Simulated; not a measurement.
A relaxed cell of Be3Te4 is given with its symmetry left out. The cell was found from a proposed guess, not taken from experiment.

The calculation used DFT PBE, scalar-relativistic, plane waves, PAW. Cutoff 420 eV, Γ-centred mesh, Gaussian smearing, no spin polarisation.

```
CELL_PARAMETERS angstrom
10.66678 0.00000 0.00000
-5.33339 9.23771 0.00000
0.00000 0.00000 3.93181
ATOMIC_POSITIONS crystal
Be 0.40279 0.17912 0.75000
Be 0.77633 0.59721 0.75000
Be 0.82088 0.22367 0.75000
Be 0.22367 0.40279 0.25000
Be 0.17912 0.77633 0.25000
Be 0.59721 0.82088 0.25000
Te 0.66667 0.33333 0.75000
Te 0.96624 0.31937 0.25000
Te 0.68063 0.64687 0.25000
Te 0.35313 0.03376 0.25000
Te 0.33333 0.66667 0.25000
Te 0.31937 0.35313 0.75000
Te 0.64687 0.96624 0.75000
Te 0.03376 0.68063 0.75000
```

Formation energies are uncorrected and refer to the elements' standard structures at the same level.

**Question.** What space group does it have?

**Answer.** P6_3/m (No. 176). Conventional cell: a = 10.667 Å, c = 3.932 Å. Be is surrounded by 4 Te at 2.39–2.45 Å; Te on a site of symmetry -6 is surrounded by 3 Be at 2.45 Å; Te on a site of symmetry m is surrounded by 3 Be at 2.39–2.43 Å.

**Question.** What is its formation energy per atom?

**Answer.** −0.08 eV/atom.

**Question.** Is it a metal?

**Answer.** Yes, bands cross the Fermi level on the 6×6×8 mesh.

The last run used a 6×6×8 mesh (in the run's order of axes) for its 14-atom cell and Gaussian smearing of 0.10 eV. These runs have no spin–orbit coupling, which can matter for Te. The reference form of Te is held partly by dispersion forces, which this level lacks. Symmetry constrained the relaxation, so the result can be a saddle point. Another cell of the same search, in Pmm2, lies 127 meV/atom lower, so this cell isn't the stable form at this level.

Cost: 3 of the runs behind this (PBE cell relaxation; inputs of 14 atoms) took 68 s to 6.5 min of wall time each, on 1 to 4 threads of AMD EPYC 7R43 (Zen 3). Launch command of the longest: `dft run input.yaml --threads 1 --pin off --max-ram 2560MiB --backend cpu --events-out ev --progress --plain --runs-dir out`. The hosts were shared, and the program was a development build.
